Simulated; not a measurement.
Input

```yaml
crystal:
  lattice:
    - [14.0, 0.0, 0.0]
    - [0.0, 14.4, 0.0]
    - [0.0, 0.0, 14.8]
  atoms:
    - { symbol: Bi, position: [0.5, 0.5, 0.5], spin: 5.0 }
  symmetry: { detect: false, time_reversal: true }
hamiltonian:
  xc: blyp
  pseudopotentials:
    kind: paw
    paw:
      Bi: "pseudopotentials/Bi.paw"
basis:
  ecutwfc: 420
  fft_grid_basis: typed
kpoints:
  mp_grid: { grid: [1, 1, 1], shift: [0, 0, 0] }
magnetization:
  spin_polarized: true
scf:
  occupations: { method: fermi_dirac, width: 0.01 }
```

and its output:

```
Engine: dft, x86_64-unknown-linux-gnu
Pseudopotentials: kind: paw
Pseudopotential: Bi, paw, valence charge 15, recommended cutoff 420 eV (normal) 
Functional definition: BLYP
  parameter beta = 0.0042
  parameter a = 0.04918
  parameter b = 0.132
  parameter c = 0.2533
  parameter d = 0.349
  exchange = b88_x(beta = beta)
  correlation = lyp_c(a = a, b = b, c = c, d = d)
Crystal: 1 atoms, lattice volume = 2983.680 Å³
Basis set: ecut = 420 eV, 58327 PW (Γ), exchange–correlation on 192×200×200 points (8 copies of the dense FFT grid, shifted against one another)
Bands: 14, of which v1, the nominal top of the filled ones, is band 8 counted from 1 (7 counted from 0)
Symmetry: 1 space group operations
k-points: 1
Non-local potential: Bi, projectors of the file, l = 0: 2, l = 1: 2, l = 2: 2, l = 3: 2
PAW form: soft (Blöchl's): semilocal exchange-correlation on the pseudo side does not see the compensation charge
PAW frozen core: Bi, regenerated for the run's functional, and the local potential with it (the file was generated under x = pbe(κ = 0.804, μ = 0.2195149727645171), c = pbe(β = 0.06672455060314922))
PAW one-centre angular grid: Bi, 590 points (default); XC on 64 Gauss nodes
Initial density: superposition of atomic densities (neutral atoms: chi_scale 0, normalization atom)
Starting moments: Σ|m| = 5 μB on 1 of 1 site
Initial wavefunctions: pseudopotential atomic-orbital guess
Functional: x = b88, c = lyp
iter 1 solved again at ethr=3.57e-5 eV; its pass at ethr=3.10e-3 eV (dr2=5.36e-3 eV) is discarded
SCF iter   1: F=—  HF=-12421.045996 eV  |F-HF|=—  |Δ(HF+E_count)|=         —  Δρ=1.77e-2 (↑1.77e-2 ↓1.75e-2)  dr2=6.69e-3  dr2_m=8.47e0  M=3.000 μB ∫|m|=3.000 μB  β_m=0.30  ethr=3.57e-5  ⟨swp⟩=4.0  Hψ=294  notcnv=0
eigensolver tolerance schedule calibrated: the retry pair's looser diagonalisation under-reported the residual by θ = 0.20 (0.10/decade); ethr = c·dr2/N_el runs at the constant in force after the calibration composes with the one it found (an armed cap, an earlier calibration), c = 9.5e-2
spin=Collinear: Resta preconditioning applied to the charge; magnetization (m = ρ↑ − ρ↓) channel mixes plain (no charge-response kernel on spin).
SCF iter   2: F=—  HF=-12422.062650 eV  |F-HF|=—  |Δ(HF+E_count)|=    1.02e0  Δρ=1.25e-2 (↑1.25e-2 ↓1.24e-2)  dr2=1.76e-3  dr2_m=4.25e0  M=3.000 μB ∫|m|=3.000 μB  β_m=0.30  ethr=3.57e-5  ⟨swp⟩=4.0  Hψ=68  notcnv=0
spin-set hold released at iteration 2 (site moments show no strong build): the magnetisation degrees of freedom join the quasi-Newton model from the next iteration; the mixer history was kept
SCF iter   3: F=—  HF=-12422.576761 eV  |F-HF|=—  |Δ(HF+E_count)|=   5.14e-1  Δρ=8.86e-3 (↑8.86e-3 ↓8.82e-3)  dr2=7.71e-5  dr2_m=2.14e0  M=3.000 μB ∫|m|=3.000 μB  β_m=0.06  ethr=1.11e-5  ⟨swp⟩=5.5  Hψ=85  notcnv=0
SCF iter   4: F=—  HF=-12422.761308 eV  |F-HF|=—  |Δ(HF+E_count)|=   1.85e-1  Δρ=7.10e-3 (↑7.10e-3 ↓7.10e-3)  dr2=1.28e-4  dr2_m=1.38e0  M=3.000 μB ∫|m|=3.000 μB  β_m=0.37  ethr=4.86e-7  ⟨swp⟩=4.5  Hψ=87  notcnv=0
SCF iter   5: F=—  HF=-12423.087790 eV  |F-HF|=—  |Δ(HF+E_count)|=   3.26e-1  Δρ=1.48e-3 (↑1.42e-3 ↓1.48e-3)  dr2=6.70e-4  dr2_m=5.74e-2  M=3.000 μB ∫|m|=3.000 μB  β_m=0.62  ethr=4.86e-7  ⟨swp⟩=7.0  Hψ=119  notcnv=0
SCF iter   6: F=—  HF=-12423.102263 eV  |F-HF|=—  |Δ(HF+E_count)|=   1.45e-2  Δρ=3.17e-5 (↑2.20e-5 ↓3.17e-5)  dr2=3.18e-5  dr2_m=8.66e-6  M=3.000 μB ∫|m|=3.000 μB  β_m=0.71  ethr=4.86e-7  ⟨swp⟩=8.0  Hψ=111  notcnv=0
SCF iter   7: F=—  HF=-12423.102327 eV  |F-HF|=—  |Δ(HF+E_count)|=   6.48e-5  Δρ=5.48e-6 (↑4.76e-6 ↓5.48e-6)  dr2=1.49e-7  dr2_m=5.93e-7  M=3.000 μB ∫|m|=3.000 μB  β_m=0.84  ethr=2.00e-7  ⟨swp⟩=4.0  Hψ=58  notcnv=0  defer=4
SCF iter   8: F=—  HF=-12423.102331 eV  |F-HF|=—  |Δ(HF+E_count)|=   3.79e-6  Δρ=1.10e-6 (↑8.58e-7 ↓1.10e-6)  dr2=6.17e-8  dr2_m=1.29e-8  M=3.000 μB ∫|m|=3.000 μB  β_m=0.85  ethr=6.30e-10  ⟨swp⟩=4.0  Hψ=64  notcnv=0
iter 9 did not close the SCF: its close was put off for the exchange–correlation potential of the local minority spin (scf_convergence_deferred on its scf_iter line)
SCF iter   9: F=-12423.102331 eV  HF=-12423.102331 eV  |F-HF|=1.96e-8  |Δ(HF+E_count)|=   2.18e-8  Δρ=4.32e-7 (↑4.32e-7 ↓2.76e-7)  dr2=1.96e-8  dr2_m=1.78e-10  M=3.000 μB ∫|m|=3.000 μB  β_m=0.71  ethr=3.89e-10  ⟨swp⟩=3.0  Hψ=61  notcnv=0
Mixer restart at iter 9: flushing history
SCF iter  10: F=—  HF=-12423.102331 eV  |F-HF|=—  |Δ(HF+E_count)|=         —  Δρ=7.22e-8 (↑7.22e-8 ↓4.76e-8)  dr2=4.63e-10  dr2_m=1.23e-11  M=3.000 μB ∫|m|=3.000 μB  β_m=0.71  ethr=6.30e-10  ⟨swp⟩=3.0  Hψ=42  notcnv=0  defer=4
iter 11 did not close the SCF: its close was put off for the readings that it lacked (scf_convergence_deferred on its scf_iter line)
SCF iter  11: F=-12423.102331 eV  HF=-12423.102331 eV  |F-HF|=5.64e-11  |Δ(HF+E_count)|=  2.91e-11  Δρ=2.71e-8 (↑2.41e-8 ↓2.71e-8)  dr2=7.46e-11  dr2_m=5.22e-12  M=3.000 μB ∫|m|=3.000 μB  β_m=0.62  ethr=2.92e-12  ⟨swp⟩=2.5  Hψ=60  notcnv=0
iter 12 did not close the SCF: its close was put off for the readings that it lacked (scf_convergence_deferred on its scf_iter line)
SCF iter  12: F=-12423.102331 eV  HF=-12423.102331 eV  |F-HF|=5.46e-12  |Δ(HF+E_count)|=   2.09e-9  Δρ=8.12e-9 (↑6.58e-9 ↓8.12e-9)  dr2=2.57e-12  dr2_m=9.83e-13  M=3.000 μB ∫|m|=3.000 μB  β_m=0.81  ethr=1.00e-12  ⟨swp⟩=1.0  Hψ=75  notcnv=0
iter 13 did not close the SCF: its close was put off for the readings that it lacked (scf_convergence_deferred on its scf_iter line)
SCF iter  13: F=-12423.102331 eV  HF=-12423.102331 eV  |F-HF|=0.00e0  |Δ(HF+E_count)|=  1.09e-11  Δρ=1.18e-9 (↑6.67e-10 ↓1.18e-9)  dr2=1.77e-14  dr2_m=1.79e-14  M=3.000 μB ∫|m|=3.000 μB  β_m=0.83  ethr=1.00e-12  ⟨swp⟩=1.0  Hψ=60  notcnv=0
iter 14 did not close the SCF: its close was put off for the readings that it lacked (scf_convergence_deferred on its scf_iter line)
SCF iter  14: F=-12423.102331 eV  HF=-12423.102331 eV  |F-HF|=3.64e-12  |Δ(HF+E_count)|=    0.00e0  Δρ=1.47e-10 (↑1.47e-10 ↓9.89e-11)  dr2=1.89e-15  dr2_m=7.25e-17  M=3.000 μB ∫|m|=3.000 μB  β_m=0.91  ethr=1.00e-12  ⟨swp⟩=1.0  Hψ=60  notcnv=0
iter 15 did not close the SCF: its close was put off for the readings that it lacked (scf_convergence_deferred on its scf_iter line)
SCF iter  15: F=-12423.102331 eV  HF=-12423.102331 eV  |F-HF|=9.09e-12  |Δ(HF+E_count)|=  5.46e-12  Δρ=7.33e-11 (↑7.33e-11 ↓5.56e-11)  dr2=6.98e-16  dr2_m=1.20e-17  M=3.000 μB ∫|m|=3.000 μB  β_m=0.75  ethr=1.00e-12  ⟨swp⟩=1.0  Hψ=60  notcnv=0
SCF iter  16: F=-12423.102331 eV  HF=-12423.102331 eV  |F-HF|=1.82e-12  |Δ(HF+E_count)|=    0.00e0  Δρ=2.54e-11 (↑2.54e-11 ↓1.91e-11)  dr2=2.88e-17  dr2_m=4.06e-18  M=3.000 μB ∫|m|=3.000 μB  ethr=1.00e-12  ⟨swp⟩=1.0  Hψ=60  notcnv=0
SCF 1 converged in 16 iterations: F = -12423.102331 eV  dr2 = 2.88e-17
iteration 16: the least curvature of the free energy that was read at this close is 0.857 (0.979 in the run's own bands): not negative
SCF converged after 16 iterations
Magnetization: 3.0000 μB (9.0000 up, 6.0000 down)
Absolute magnetization: 3.0153 μB (∫|ρ↑−ρ↓|, with the PAW one-centre terms)
Spin contamination: 0.0008 ħ² per cell (⟨S²⟩ above its minimum at these occupations)
Per-site moments (μB) at R_I (Å): [(2.999935442952507, 5.775)]
Free energy (F): -12423.102331 eV
Harris-Foulkes:  -12423.102331 eV  (|F-HF|=1.82e-12)
Internal energy: -12423.102331 eV  (E = F + TS)
E sigma→0 (E₀):  -12423.102331 eV
Fermi energy:    -4.063358 eV
--- Per-component energies (eV) ---
  E_band       = -306.195474
  E_kinetic    = 301.877674
  E_local      = -3499.024994  (includes V_loc(G=0)·N_el)
  E_nonlocal   = 555.689816
  E_hartree    = 1378.540084
  E_xc         = -147.203584
  E_vxc        = -138.827062  (∫ρ·V_xc dr)
  E_paw        = -10693.876126  (= ΣΔE_a)
  E_vpaw       = -282.990562  (= ΣTr[D̂ρ^β])
  E_aug_tail   = -0.000514  (compensation charges beyond the density's cutoff)
  E_ewald      = -319.019804
  E_core_change = -0.084883  (= ΣΔE_core)
  E_smearing   = -0.000000  (= −TS)
  E_closure    = 0.000000  (closes the sum)
  Σ components = -12423.102331   (vs F -12423.102331, Δ=0.00e0)
--- Band table (eV) ---
  k-point 0 ↑: bands = ["-26.5540", "-26.5540", "-26.5540", "-26.5540", "-26.5540", "-14.5309", "-4.7157", "-4.7157", "-4.7157", "-0.4976", "0.4291", "0.5509", "0.5827", "0.6156"]
  k-point 0 ↓: bands = ["-26.2834", "-26.2834", "-26.2834", "-26.2834", "-26.2834", "-13.3305", "-3.4111", "-3.4111", "-3.4110", "-0.1231", "0.5579", "0.7691", "0.7700", "0.8056"]
```

Cost: the run behind this took 58 s of wall time on 2 threads (processor not recorded). The program was a development build.
